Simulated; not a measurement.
**V, a cell with some sites substituted**

```
V
1.0
     0.04155    1.85557    1.94080
     2.02469   -0.04071    2.02306
     1.96723    1.88037    0.01675
V
1
Cartesian
  3.9634 1.8264 2.0325
```

Level: PBE, collinear spin; 420 eV; 8×8×8 (shifted by 0.5, 0, 0 steps) mesh; fermi-dirac occupations (width 0.1 eV); the program, fixed geometry.

The state carries no moments; the state need not be the lowest.

**Contacts.** V–V at 2.69 Å: least valence density 0.27 e/Å³ and ELF 0.27 there. Both are smooth PAW fields, read partly inside the augmentation spheres.
**Electronic structure.** It is a metal, with about 2 states/eV a cell as the mean within 0.25 eV of the Fermi level, mostly V d (89 %).
**Stress.** The pressure is -8.9 GPa (compression positive), so with the atoms held at these fractions the cell would first shrink. The principal stresses -14.8, -6.3, -5.7 GPa differ, so its shape would change too.

Origin: a cell with some sites substituted, so it need not be a known compound. Caveats: the input typed no starting moments; the k mesh is coarse if the cell is a metal.

Time and hardware: the run behind this took 7.3 s of wall time on one thread (processor not recorded). The program was a development build.
